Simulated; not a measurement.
These are results of DFT PBE, scalar-relativistic, plane waves, PAW, not measurements. All cells share a 420 eV cutoff and Γ-centred k meshes spaced at most about 0.3 Å⁻¹ (about 0.25 or finer for metals, 2π included). Collinear spin in cells that started with moments and kept them past the coarse steps, no spin elsewhere.

All energies are static (0 K, no zero-point motion).

Compare these two cells of Be2SO3, each relaxed at this level.

A. (site moments S 2.0; O 0.4 (×3) μB)

```cif
data_structure
_symmetry_space_group_name_H-M 'P6/mmm'
_symmetry_Int_Tables_number 191
_cell_length_a 5.2522
_cell_length_b 5.2522
_cell_length_c 3.5006
_cell_angle_alpha 90.000
_cell_angle_beta 90.000
_cell_angle_gamma 120.000
_cell_volume 83.63
loop_
_atom_site_label
_atom_site_type_symbol
_atom_site_symmetry_multiplicity
_atom_site_Wyckoff_symbol
_atom_site_fract_x
_atom_site_fract_y
_atom_site_fract_z
_atom_site_occupancy
Be1 Be 2 c 0.66667 0.33333 0.00000 1
S1 S 1 b 0.00000 0.00000 0.50000 1
O1 O 3 f 0.50000 0.00000 0.00000 1
```

B. (site moments O 0.4 μB)

```cif
data_structure
_symmetry_space_group_name_H-M 'P4/mmm'
_symmetry_Int_Tables_number 123
_cell_length_a 2.4646
_cell_length_b 2.4646
_cell_length_c 8.9266
_cell_angle_alpha 90.000
_cell_angle_beta 90.000
_cell_angle_gamma 90.000
_cell_volume 54.22
loop_
_atom_site_label
_atom_site_type_symbol
_atom_site_symmetry_multiplicity
_atom_site_Wyckoff_symbol
_atom_site_fract_x
_atom_site_fract_y
_atom_site_fract_z
_atom_site_occupancy
Be1 Be 2 g 0.00000 0.00000 0.28507 1
S1 S 1 a 0.00000 0.00000 0.00000 1
O1 O 2 h 0.50000 0.50000 0.29223 1
O2 O 1 d 0.50000 0.50000 0.50000 1
```

**Question.** Which would you expect to be lower, and how large is the difference?

**Answer.** A is lower, by 46 meV/atom. A has space group P6/mmm (No. 191), 13.9 Å³/atom and no gap on its mesh; B has space group P4/mmm (No. 123), 9.0 Å³/atom and no gap. Counting O or S atoms around Be (for each partner element, those within 1.25 times its shortest distance or 1.15 times the sum of covalent radii, where it is the nearest in units of that sum or under 1.3; a plus sign parts groups by distance over the sum of covalent radii), A has Be 3 and B has Be 4+1. In A, around Be lie 3 O at 1.52 Å, 3 Be at 3.03 Å, 2 Be at 3.50 Å and 6 S at 3.50 Å; S is surrounded by 12 O at 3.16 Å, 2 S at 3.50 Å and 12 Be at 3.50 Å (long against covalent radii, as for large ions); O is surrounded by 2 Be at 1.52 Å, 4 O at 2.63 Å and 4 S at 3.16 Å. In B, Be is surrounded by 4 O at 1.74 Å, 4 Be at 2.46 Å and 1 S at 2.54 Å; S has 4 S at 2.46 Å and 2 Be at 2.54 Å; O on a site of symmetry 4mm has 4 Be at 1.74 Å and 1 O at 1.85 Å; 1 more site not described. Both come from invented guesses. A third cell relaxed alike, in P6/mmm, lies 237 meV/atom below the lower of the two.

Weakly bound directions are ill-defined at this level, which has no dispersion term (P6/mmm), and this can change margins and order among such cells. The magnetic state reached may not be the lowest. Cells relaxed within their symmetry can be saddle points. Some structure types and database cells were kept out of the candidates from the start, so a known form may be missing.

Timing: 3 of the runs behind this (PBE cell relaxation; inputs of 6 atoms) needed 2.8 to 4.6 min of wall time each, on one thread of Intel Xeon at 2.5 GHz (Skylake/Cascade Lake). Launch command: `dft run input.yaml --threads 1 --pin off --max-ram 2560MiB --backend cpu --events-out ev --progress --plain --runs-dir out`. The hosts were shared, so the times are rough. The program was a development build.
